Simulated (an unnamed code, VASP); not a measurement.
**Cross-check of LiCd (LiCd in the Bh ordering) between VASP and the unnamed code**

Aim: how closely do two programs agree when they are given the same cell, functional and k mesh? The cell is generated by rule, not measured, and may not be a known phase. The cell is taken from a series of runs on this material, whose earlier steps may have relaxed, scaled, displaced or heated it; both programs get it as it stands.

Method: plane waves, with VASP 6.6.1 beside it; PBE, in the unnamed code.

The structure was built from a prototype and need not be the compound's stable phase.

**1. The structure**

Symmetry: P-6m2, No. 187, hexagonal system. The conventional cell has a = 3.105 Å, b = 3.105 Å, c = 4.772 Å, α = 90.00°, β = 90.00°, γ = 120.00°. Cd has 6 Li at 2.98 Å and 6 Cd at 3.11 Å nearest. Nearest to Li lie 6 Cd at 2.98 Å and 6 Li at 3.11 Å. Farther neighbours are not listed.

**2. The unnamed code: relaxation of cell and atoms, PBE**

The unnamed code runs on its default PAW (the set named soft_2) files.

The relaxed volume is the usual yardstick between codes: in a stiff, nearly cubic crystal its relative difference is about their pressure difference at one cell divided by the bulk modulus.

The input, input.yaml:

```yaml
crystal:
  lattice:
    - [3.1054261927, 0.0, 0.0]
    - [-1.5527130964, 2.6893779725, 0.0]
    - [0.0, 0.0, 4.7722625604]
  atoms:
    - { symbol: Cd, position: [0.3333333333, 0.6666666667, 0.25] }
    - { symbol: Li, position: [0.6666666667, 0.3333333333, 0.75] }
kpoints:
  mp_grid: { grid: [12, 12, 6] }
hamiltonian:
  xc: pbe
scf:
  occupations: { method: methfessel_paxton, width: 0.2 }
output:
  forces: true
  stress: true
  eigenvalues: true
relax:
  adjacent_minimum: "off"
  f_tol: 0.001
  max_steps: 60
  cell: { stress_tol: 0.01 }
```

Started as:

```bash
dft run input.yaml --threads 4 --pin off --max-ram 8192MiB --backend cpu --events-out ev --progress --plain --runs-dir out
```

Numbers of over 12 decimals in the logs are rounded to 6 here.

The log of the run:

```text
Engine: dft, aarch64-unknown-linux-gnu
Pseudopotentials: kind: paw
Pseudopotential: Cd, paw, valence charge 20, recommended cutoff 420 eV (normal), Cd.paw
Pseudopotential: Li, paw, valence charge 3, recommended cutoff 420 eV (normal), Li.paw
Functional definition: PBE
  parameter kappa = 0.804
  parameter beta = 0.066725
  exchange = pbe_x(kappa = kappa, mu = beta*pi^2/3)
  correlation = pbe_c(beta = beta)
Crystal: 2 atoms, lattice volume = 39.856 Å³
Basis set: ecut = 420 eV, 759 PW (Γ), exchange–correlation on 48×48×64 points (8 copies of the dense FFT grid, shifted against one another)
Bands: 16, of which v1, the nominal top of the filled ones, is band 12 counted from 1 (11 counted from 0)
Symmetry: 12 space group operations
Space group: P-6m2 (ITA 187), of the structure as read, at distance tolerance 3.4e-5 Å
k-points: 76 of 864 (time reversal used)
Non-local potential: Cd, projectors of the file, l = 0: 3, l = 1: 2, l = 2: 2, l = 3: 1
Non-local potential: Li, projectors of the file, l = 0: 3, l = 1: 2, l = 2: 1
PAW form: soft (Blöchl's): semilocal exchange-correlation on the pseudo side does not see the compensation charge
PAW one-centre angular grid: Cd, 590 points (default); XC on 64 Gauss nodes
PAW one-centre angular grid: Li, 110 points (default); XC on 64 Gauss nodes
Initial density: superposition of atomic densities (neutral atoms: chi_scale 0, normalization atom), corrected by the library's trained network
Initial wavefunctions: pseudopotential atomic-orbital guess
Functional: x = pbe(κ = 0.804, μ = 0.219515), c = pbe(β = 0.066725)
SCF iter   1: F=—  HF=-8459.477644 eV  |F-HF|=—  |Δ(HF+E_count)|=         —  Δρ=8.29e-4  dr2=2.07e-4  ethr=1.77e-3  ⟨swp⟩=4.6  Hψ=5312  notcnv=0
preconditioner: auto → none  [metal: Δε(μ)=0.053 eV  Ē_g=13.092 eV  σ=0.200 eV  W_gap=0.22  n_scr=8 (ndim 8)  ℏωp=21.2 eV  f_vac=0.000  D(μ)=0.94/eV (n_scr^D=2)  sad-step TF]
SCF iter   2: F=—  HF=-8459.477964 eV  |F-HF|=—  |Δ(HF+E_count)|=   3.20e-4  S|Δr|=    0.00e0  Δρ=3.78e-4  dr2=5.30e-5  ethr=9.01e-7  ⟨swp⟩=2.1  Hψ=2394  notcnv=0
SCF iter   3: F=—  HF=-8459.478003 eV  |F-HF|=—  |Δ(HF+E_count)|=   3.88e-5  S|Δr|=    0.00e0  Δρ=1.80e-4  dr2=1.96e-5  ethr=2.30e-7  ⟨swp⟩=2.0  Hψ=1343  notcnv=0
SCF iter   4: F=—  HF=-8459.478000 eV  |F-HF|=—  |Δ(HF+E_count)|=   3.06e-6  S|Δr|=    0.00e0  Δρ=4.01e-5  dr2=4.97e-7  ethr=8.52e-8  ⟨swp⟩=2.0  Hψ=1644  notcnv=0
SCF iter   5: F=-8459.478001 eV  HF=-8459.478001 eV  |F-HF|=3.76e-8  |Δ(HF+E_count)|=   5.71e-7  S|Δr|=    0.00e0  Δρ=1.18e-5  dr2=5.92e-8  ethr=4.35e-10  ⟨swp⟩=5.5  Hψ=5104  notcnv=0
SCF 1 converged in 5 iterations: F = -8459.478001 eV  dr2 = 5.92e-8
  greatest PAW one-centre occupation: 1.000 electrons in one spin orbital (limit 2), on the Cd atom at site 0 (counted from 0), in its partial waves of l = 0
relax step   1: F+E_penalty+E_count = -8459.47800056 eV  Δ(F+E_penalty+E_count) = +0.000e0 eV  max|allowed force component| = 2.544e-17 eV/Å  Δτ_max = 0.0000 Å  P = +0.006 GPa  Ω = 39.856 Å³  (5 SCF iters, dr2 threshold 1.00e-7 eV, accepted)
[...]
relax step   2: F+E_penalty+E_count = -8459.47800261 eV  Δ(F+E_penalty+E_count) = -2.045e-6 eV  max|allowed force component| = 3.007e-17 eV/Å  Δτ_max = 0.0000 Å  P = +0.002 GPa  Ω = 39.863 Å³  energy of the carried Pulay correction = -1.210e-6 eV  (4 SCF iters, dr2 threshold 1.21e-9 eV, accepted)
[...]
relax step   3: F+E_penalty+E_count = -8459.47800326 eV  Δ(F+E_penalty+E_count) = -6.533e-7 eV  max|allowed force component| = 3.469e-17 eV/Å  Δτ_max = 0.0000 Å  P = +0.002 GPa  Ω = 39.863 Å³  stress off target by 9.77e-3 GPa  SCF on the basis re-selected at this cell (its energy is not comparable with the rows above)  (5 SCF iters)
basis re-selected at this cell: Δ(F+E_penalty+E_count) = -6.533e-7 eV, ΔP = -0.000 GPa vs the last step (what re-selecting the basis moved, of the pressure what is left beyond the Pulay correction that the steps carried, after the strain that the cell walked since its last selection, with what the two solves' SCF thresholds leave and, on support functions, any second-order correction that the steps lacked; it is no m [...]
SCF converged after 5 iterations
Stability not checked: this state was not tested for a lower state beside it, because cold or Methfessel-Paxton smearing, or corrected tetrahedra, fill the levels in a way that the test cannot read (fill_not_monotonic; see scf.lower_state_search)
Free energy (F): -8459.478003 eV
Harris-Foulkes:  -8459.478003 eV  (|F-HF|=1.82e-12)
Internal energy: -8459.476694 eV  (E = F + TS)
E sigma→0 (E₀):  -8459.477676 eV
Entropy (-TS):   -0.001309 eV (-0.655 meV/atom)
Fermi energy:    8.349232 eV
--- Per-component energies (eV) ---
  E_band       = -582.769966
  E_kinetic    = 526.285552
  E_local      = -4070.007030  (includes V_loc(G=0)·N_el)
  E_nonlocal   = -1.662625
  E_hartree    = 1874.313748
  E_xc         = -187.630025
  E_vxc        = -235.695542  (∫ρ·V_xc dr)
  E_paw        = -4102.631188  (= ΣΔE_a)
  E_vpaw       = -550.317827  (= ΣTr[D̂ρ^β])
  E_aug_tail   = 0.000022  (compensation charges beyond the density's cutoff)
  E_ewald      = -2498.145148
  E_smearing   = -0.001309  (= −TS)
  E_closure    = 0.000000  (closes the sum)
  Σ components = -8459.478003   (vs F -8459.478003, Δ=0.00e0)
--- Forces (eV/Å), atoms counted from 1 ---
  atom   1  Cd     0.00000000     0.00000000     0.00000000
  atom   2  Li    -0.00000000    -0.00000000     0.00000000
  max |Σ_I F_I| component: 4.16e-17 eV/Å
--- Stress (GPa, compression-positive) ---
        0.008462      -0.000000       0.000000
       -0.000000       0.008462       0.000000
        0.000000       0.000000      -0.009768
  P = ⅓ Tr σ = 0.0024 GPa (0.024 kbar)
--- Band table (eV; the first three rows and the last of 76) ---
  k-point 0: bands = [... 8 lower, 0.0597, 0.0597, 1.4899, 7.6123, 10.8065, 20.4448, 20.4448, 22.1643]
  k-point 1: bands = [... 8 lower, 0.0584, 0.0584, 1.6023, 6.8130, 11.9878, 20.5684, 20.5684, 21.9157]
  k-point 2: bands = [... 8 lower, 0.0559, 0.0559, 1.8736, 5.7118, 14.2952, 19.9460, 20.8358, 20.8358]
  k-point 75: bands = [... 8 lower, -0.2125, -0.0413, 9.6236, 9.6602, 9.7756, 10.2898, 11.2320, 14.6887]
--- Relaxed structure (2 steps of the walk, 2 accepted, 1 SCFs on fresh bases) ---
  F+E_penalty+E_count = -8459.47800326 eV   max|allowed force component| = 3.469e-17 eV/Å   (the final SCF, on the basis selected at the relaxed cell)
  cell:  # Å, volume = 39.8631 Å³
    - [3.106228, 2.887497235129732e-11, 0.0]
    - [-1.553114, 2.690072, 0.0]
    - [0.0, 0.0, 4.770610]
  atoms:
    - { symbol: Cd, position: [0.333333, 0.666667, 0.25] }
    - { symbol: Li, position: [0.666667, 0.333333, 0.75] }
```

The job ended after 3.1 s (4 threads of Arm Neoverse V2, shared host; peak memory 0.37 GiB).

The column dr2 measures how far the density is from self-consistency, as an energy; F and HF (Harris–Foulkes) agree once it is small.

**3. VASP: relaxation of cell and atoms, PBE**

The same cell, functional, mesh and smearing now go to VASP, with its own data sets.

Lines of VASP's logs that name or quote its potential files are left out.

The input, INCAR:

```
PREC     = Accurate       # precision mode
ENCUT    = 600            # plane-wave cutoff, eV
EDIFF    = 1E-7           # SCF threshold, eV
ISMEAR   = 1              # smearing method
SIGMA    = 0.2            # smearing width, eV
LREAL    = F              # projectors in reciprocal space
LASPH    = T              # aspherical terms in the spheres
NELM     = 60             # most SCF steps
ALGO     = Normal         # electronic algorithm
ISIF     = 3              # what is computed and relaxed
LWAVE    = F              # write WAVECAR
LCHARG   = F              # write CHGCAR
GGA      = PE             # functional
IBRION   = 2              # ionic algorithm
NSW      = 80             # ionic steps
EDIFFG   = -0.001         # ionic threshold
```

The input, POSCAR:

```
LiCd
1.0
    3.1054261927      0.0000000000      0.0000000000
   -1.5527130964      2.6893779725      0.0000000000
    0.0000000000      0.0000000000      4.7722625604
Cd Li
1 1
Direct
    0.3333333333      0.6666666667      0.2500000000
    0.6666666667      0.3333333333      0.7500000000
```

The input, KPOINTS:

```
regular mesh
0
Gamma
  12 12 6
```

Potentials, in the order of the species: Cd and Li_sv (PBE family, release 64).

Started as:

```bash
mpirun -np 1 vasp_std > vasp.out
```

The log of the run:

```text
[banner, memory and clock lines left out]
POSCAR found type information on POSCAR CdLi
 POSCAR found :  2 types and       2 ions
 LDA part: xc-table for (Slater+PW92), standard interpolation
 POSCAR, INCAR and KPOINTS ok, starting setup
 FFT: planning ... GRIDC
 FFT: planning ... GRID_SOFT
 FFT: planning ... GRID
 WAVECAR not read
 entering main loop
N       E                     dE             d eps       ncg     rms          rms(c)
DAV:   1     0.916387828553E+02    0.91639E+02   -0.78825E+03  1672   0.146E+03
DAV:   2     0.170887989711E+01   -0.89930E+02   -0.85785E+02  1738   0.325E+02
DAV:   3    -0.322014551394E+01   -0.49290E+01   -0.48881E+01  3171   0.648E+01
DAV:   4    -0.326255840335E+01   -0.42413E-01   -0.42391E-01  1889   0.622E+00
DAV:   5    -0.326323475522E+01   -0.67635E-03   -0.67630E-03  2239   0.559E-01    0.236E+00
DAV:   6    -0.300883317750E+01    0.25440E+00   -0.67600E-01  1915   0.965E+00    0.230E+00
DAV:   7    -0.299707342298E+01    0.11760E-01   -0.25749E-02  1911   0.135E+00    0.133E+00
DAV:   8    -0.299420192444E+01    0.28715E-02   -0.55629E-03  1917   0.905E-01    0.108E-01
DAV:   9    -0.299420292547E+01   -0.10010E-05   -0.40697E-04  1905   0.190E-01    0.258E-02
DAV:  10    -0.299420622168E+01   -0.32962E-05   -0.29994E-05  1921   0.440E-02    0.104E-02
DAV:  11    -0.299420844714E+01   -0.22255E-05   -0.26309E-06  1916   0.165E-02    0.401E-03
DAV:  12    -0.299420860070E+01   -0.15356E-06   -0.21446E-07  1834   0.417E-03    0.951E-04
DAV:  13    -0.299420855396E+01    0.46743E-07   -0.76446E-09   992   0.837E-04
   1 F= -.29942086E+01 E0= -.29937853E+01  d E =-.299421E+01
[...]
2 F= -.29942245E+01 E0= -.29937875E+01  d E =-.159926E-04
[...]
3 F= -.29942442E+01 E0= -.29937672E+01  d E =-.356798E-04
       N       E                     dE             d eps       ncg     rms          rms(c)
DAV:   1    -0.299428099452E+01   -0.36807E-04   -0.75701E-04  1768   0.380E-01    0.447E-02
DAV:   2    -0.299424958278E+01    0.31412E-04   -0.10079E-04  1921   0.145E-01    0.147E-02
DAV:   3    -0.299424664024E+01    0.29425E-05   -0.39512E-06  1849   0.234E-02    0.109E-02
DAV:   4    -0.299424558223E+01    0.10580E-05   -0.78921E-07  2060   0.798E-03    0.113E-03
DAV:   5    -0.299424561605E+01   -0.33816E-07   -0.11993E-07  1372   0.351E-03
   4 F= -.29942456E+01 E0= -.29937694E+01  d E =-.138227E-05
[... lines that VASP prints between these steps are left out, but for these:]
 ZBRENT: can't locate minimum, use default step
 reached required accuracy - stopping structural energy minimisation
```

Hardware: 1 MPI rank of an x86-64 processor (model not recorded), shared host.

From OUTCAR (step 3):

```text
 ion  position               nearest neighbor table
   1  0.333  0.667  0.250-   2 2.98   2 2.98   2 2.98   2 2.98   2 2.98   2 2.98
   2  0.667  0.333  0.750-   1 2.98   1 2.98   1 2.98   1 2.98   1 2.98   1 2.98

----------------------------------------------------------------------------------------

  volume of cell :      39.8563

  direct lattice vectors                    reciprocal lattice vectors
     3.105426193  0.000000000  0.000000000     0.322016992  0.185916597  0.000000000
    -1.552713096  2.689377972  0.000000000     0.000000000  0.371833193  0.000000000
     0.000000000  0.000000000  4.772262560     0.000000000  0.000000000  0.209544212

 Following reciprocal coordinates:
            Coordinates               Weight
  0.000000  0.000000  0.000000      1.000000
  0.083333 -0.000000  0.000000      6.000000
  0.166667  0.000000  0.000000      6.000000
  0.250000  0.000000  0.000000      6.000000
  0.333333  0.000000  0.000000      6.000000
  0.416667  0.000000  0.000000      6.000000
  0.500000  0.000000  0.000000      3.000000
  0.083333  0.083333  0.000000      6.000000
  0.166667  0.083333  0.000000     12.000000
  0.250000  0.083333  0.000000     12.000000
  0.333333  0.083333  0.000000     12.000000
  0.416667  0.083333  0.000000     12.000000
  0.166667  0.166667  0.000000      6.000000
  0.250000  0.166667  0.000000     12.000000
  0.333333  0.166667  0.000000     12.000000
  0.416667  0.166667  0.000000      6.000000
  0.250000  0.250000  0.000000      6.000000
  0.333333  0.250000  0.000000     12.000000
  0.333333  0.333333  0.000000      2.000000
  0.000000  0.000000  0.166667      2.000000
  0.083333 -0.000000  0.166667     12.000000
  0.166667  0.000000  0.166667     12.000000
  0.250000  0.000000  0.166667     12.000000
  0.333333  0.000000  0.166667     12.000000
 [... further k-points ...]
[...]
band No.  band energies     occupation
      1     -44.5733      2.00000
      2      -7.2073      2.00000
      3      -7.0109      2.00000
      4      -6.8082      2.00000
      5      -6.6380      2.00000
      6      -6.5289      2.00000
      7      -4.6585      2.00000
      8       1.6539      1.93907
      9       4.4772     -0.00000
     10      11.1375      0.00000
     11      11.5260      0.00000

 k-point     9 :       0.1667    0.0833    0.0000
  band No.  band energies     occupation
      1     -44.5710      2.00000
      2      -7.1612      2.00000
      3      -6.9964      2.00000
      4      -6.7753      2.00000
      5      -6.6476      2.00000
      6      -6.5612      2.00000
      7      -4.0731      2.00000
      8       2.3755     -0.00036
      9       4.7000     -0.00000
     10       8.8036      0.00000
     11      10.3261      0.00000

 k-point    10 :       0.2500    0.0833    0.0000
  band No.  band energies     occupation
      1     -44.5685      2.00000
      2      -7.2504      2.00000
      3      -6.9208      2.00000
      4      -6.8456      2.00000
      5      -6.5989      2.00000
      6      -6.4751      2.00000
      7      -3.1450      2.00000
      8       3.3878     -0.00000
      9       4.7886     -0.00000
     10       6.7221      0.00000
     11       9.4016      0.00000

 k-point    11 :       0.3333    0.0833    0.0000
  band No.  band energies     occupation
      1     -44.5663      2.00000
      2      -7.3434      2.00000
      3      -7.0375      2.00000
      4      -6.7075      2.00000
      5      -6.6315      2.00000
      6      -6.3266      2.00000
      7      -1.8832      2.00000
      8       3.4953     -0.00000
      9       4.6236     -0.00000
     10       6.3502      0.00000
     11       8.6876      0.00000

 [... further k-points ...]

------------------------ aborting loop because EDIFF is reached ----------------------------------------

  FORCE on cell =-STRESS in cart. coord.  units (eV):
  Direction    XX          YY          ZZ          XY          YZ          ZX
  --------------------------------------------------------------------------------------
  augment    50.51788    50.51785    50.39957    -0.00002     0.00000     0.00000
  -------------------------------------------------------------------------------------
  Total        0.0001733      0.0001733      0.0005196     -0.0000000      0.0000000      0.0000000
  in kB        0.0069697      0.0069697      0.0209002     -0.0000000      0.0000000      0.0000000
  external PRESSURE =       0.0116132 kB  Pullay stress =       0.0000000 kB

 VOLUME and BASIS-vectors are now :
 -----------------------------------------------------------------------------
  energy-cutoff  :      600.00
  volume of cell :       39.83
      direct lattice vectors                 reciprocal lattice vectors
     3.108335725 -0.000000000  0.000000000     0.321715570  0.185742571  0.000000000
    -1.554167862  2.691897701 -0.000000000     0.000000000  0.371485142  0.000000000
    -0.000000000  0.000000000  4.760772405    -0.000000000 -0.000000000  0.210049949

 POSITION                                       TOTAL-FORCE (eV/Angst)
 -----------------------------------------------------------------------------------
     -0.00000      1.79460      1.19019         0.000000     -0.000000      0.000000
      1.55417      0.89730      3.57058        -0.000000      0.000000     -0.000000
 -----------------------------------------------------------------------------------
    total drift:                               -0.000000      0.000000      0.000000

  FREE ENERGIE OF THE ION-ELECTRON SYSTEM (eV)
  ---------------------------------------------------
  free  energy   TOTEN  =        -2.9942456160 eV

  energy  without entropy=       -2.9928169387  energy(sigma->0) =       -2.99376939

 reached required accuracy - stopping structural energy minimisation

[... 13 further parts left out ...]
```

**4. Differences**

Known differences besides the potentials themselves: the data sets hold 23 valence electrons in the unnamed code (on its default PAW (the set named soft_2) files) and 15 in VASP; the cutoff is 420 eV in the unnamed code and 600 eV in VASP; the unnamed code adds a Pulay correction to the stress that steers its cell, VASP none. Total energies have different zeros and are not compared.

Both answers:

| quantity | unnamed code | VASP | difference |
| --- | --- | --- | --- |
| volume (Å³) | 39.86 | 39.83 | +0.07 % |
| edge a after relaxation, in the typed setting (Å) | 3.106 | 3.108 | -0.07 % |
| edge c after relaxation, in the typed setting (Å) | 4.771 | 4.761 | +0.21 % |

**5. Outcome**

| Property | Result |
| --- | --- |
| difference in edge c after relaxation, in the typed setting (relaxation of cell and atoms, PBE) | 0.21 % |

**Reading.** The difference in edge c after relaxation, in the typed setting is 0.21 % (relaxation of cell and atoms, PBE), within the 1.2 % picked in this series as the mark of a large difference, as far as the stopping tolerances let one tell. The data sets hold unlike numbers of valence electrons (23 in the unnamed code and 15 in VASP), so part of the differences may come from the potentials. How closely two codes agree says nothing of how well the functional describes the real material.

[Lines on the potential files, build, host, timing and source positions are cut from VASP's logs without a mark.]

[Logs are printed without paths, hosts, clocks, repeated set-up lines and the standing remarks that a program may print on its own settings, such as how far it seeks lower states.]

[Hosts, paths, dates, database ids (printed as entryN), source tags and the programs' standing remarks are cut or masked in the printed files.]

[VASP runs that did not converge can be left out without a line of their own.]
